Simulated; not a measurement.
Calculated with an electronic-structure code: TiO₂, single run

Run with:

```bash
dft run input.yaml --threads 1 --pin off --max-ram 2560MiB --backend cpu --events-out ev --progress --plain --runs-dir out
```

Input:

```yaml
crystal:
  lattice:
    - [-1.86613635, 1.97665725, 4.8591956]
    - [1.99201742, -1.82780558, 4.85006533]
    - [1.85396306, 1.81563229, -4.80003059]
  atoms:
    - { symbol: Ti, position: [0.98842627, 0.98831368, 0.97547766], spin: 0.5 }
    - { symbol: Ti, position: [0.76246848, 0.23634351, 0.49919863], spin: 0.6 }
    - { symbol: O, position: [0.15047673, 0.17003528, 0.96457942] }
    - { symbol: O, position: [0.92941022, 0.43091767, 0.49427505] }
    - { symbol: O, position: [0.60311473, 0.07709995, 0.53779806] }
    - { symbol: O, position: [0.80638508, 0.81268184, 0.97671374] }
kpoints:
  mp_grid: { grid: [5, 5, 7], shift: [0.0, 0.0, 0.5] }
magnetization:
  spin_polarized: "yes please"
scf:
  occupations: { method: cold, width: 0.1034 }
  max_iter: 50
hamiltonian:
  pseudopotentials: { kind: paw }
  xc: lda
total_charge: -2
basis:
  ecutwfc: 420
output:
  forces: true
  stress: true
  eigenvalues: true
```

Origin of the cell: a strained cell with displaced atoms, so it need not be a known compound.

Output:

```
Error: YAML parse error: error: line 16 column 19: invalid boolean (strict mode expects true/false)
  --> <input>:16:19
   |
14 |   mp_grid: { grid: [5, 5, 7], shift: [0.0, 0.0, 0.5] }
15 | magnetization:
16 |   spin_polarized: "yes please"
   |                   ^ invalid boolean (strict mode expects true/false)
17 | scf:
18 |   occupations: { method: cold, width: 0.1034 }
   |
```

Q: Why did it fail?

A: It holds a value of the wrong type: `magnetization.spin_polarized` typed as "yes please". The program refused the input.

Timing: the run behind this (6 atoms in its input) lasted 0.03 s of wall time on one thread of Intel Xeon Platinum 8488C (Sapphire Rapids). The host was shared with other jobs. The program was a development build.
